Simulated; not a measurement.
## Polymorphs of LuF

These are results of an electronic-structure code, DFT PBE, scalar-relativistic, plane waves, PAW, not measurements. All cells share a 420 eV cutoff and Γ-centred k meshes spaced at most about 0.3 Å⁻¹ (about 0.25 or finer for metals, 2π included). No spin polarisation.

Energies over the elements count from the elements' standard structures at the same level (F₂ as a molecule), with no fitted energy shifts.

Temperature and zero-point effects are left out. Only the structures computed here compete, so a lower one can exist. For metals, differences of a few meV/atom aren't resolved.

Invented guesses were relaxed alike, and ends that match in structure were merged. ΔE counts from the first row. Coordination counts F atoms around Lu (those within 1.25 times the shortest such distance or 1.15 times the sum of covalent radii, 1.27 where that leaves under three; a plus sign parts nearer from farther groups; a slash parts the counts of unlike sites). The ends were matched against large subsets of the Crystallography Open Database and the Materials Project, so a missing match doesn't prove that a structure is unreported.

| # | reached from | type and space group | atoms | Å³/atom | coordination | ΔE (meV/atom) | gap on mesh (eV) | in databases |
| --- | --- | --- | --- | --- | --- | --- | --- | --- |
| 1 | random cell | Pmmn (No. 59) | 8 | 18.4 | Lu 2/4+2 | 0 | 0.00 | no match |
| 2 | a cell proposed by chemical analogy | R-3m (No. 166) | 4 | 18.4 | Lu 4 | 90 | 0.00 | no match |
| 3 | random cell | P6/mmm (No. 191) | 2 | 23.8 | Lu 2 | 122 | 0.00 | no match |
| 4 | a cell proposed by chemical analogy | R-3m (No. 166) | 4 | 22.0 | Lu 3 | 122 | 0.00 | no match |

The lowest: Space group Pmmn (No. 59), orthorhombic, a = 3.666 Å, b = 5.105 Å, c = 7.868 Å. Lu on its first site has 4 F at 2.27 Å and 2 F at 2.59 Å; Lu on its second site has 2 F at 2.55 Å; F is surrounded by 2 Lu at 2.27 Å, 4 F at 2.54–2.61 Å and 2 Lu at 2.55–2.59 Å. Its energy over the elements is −2.47 eV/atom. It lies below the elements, which doesn't yet make it stable against other compounds or structures. An observed structure of this formula, if there is one, may be missing.

```
CELL_PARAMETERS angstrom
3.66570 0.00000 0.00000
0.00000 5.10538 0.00000
0.00000 0.00000 7.86760
ATOMIC_POSITIONS crystal
Lu 0.00000 0.00000 0.83074
Lu 0.50000 0.50000 0.16926
Lu 0.00000 0.00000 0.39906
Lu 0.50000 0.50000 0.60094
F 0.00000 0.24914 0.11822
F 0.00000 0.75086 0.11822
F 0.50000 0.74914 0.88178
F 0.50000 0.25086 0.88178
```

The second: Space group R-3m (No. 166), trigonal, a = 3.648 Å, c = 19.161 Å. Around Lu lie 3 F at 2.38 Å and 1 F at 2.57 Å; F has 3 Lu at 2.38 Å, 3 F at 2.57 Å and 1 Lu at 2.57 Å. Counting F atoms around Lu, the first has Lu 2/4+2 and the second has Lu 4. Cells relaxed within their symmetry can be saddle points.

```cif
data_structure
_symmetry_space_group_name_H-M 'R-3m:H'
_symmetry_Int_Tables_number 166
_cell_length_a 3.6477
_cell_length_b 3.6477
_cell_length_c 19.1614
_cell_angle_alpha 90.000
_cell_angle_beta 90.000
_cell_angle_gamma 120.000
_cell_volume 220.80
loop_
_atom_site_label
_atom_site_type_symbol
_atom_site_symmetry_multiplicity
_atom_site_Wyckoff_symbol
_atom_site_fract_x
_atom_site_fract_y
_atom_site_fract_z
_atom_site_occupancy
Lu1 Lu 6 c 0.33333 0.66667 0.90422 1
F1 F 6 c 0.66667 0.33333 0.96156 1
```

Some candidate types were left out of the draw beforehand, so a known form may be missing.
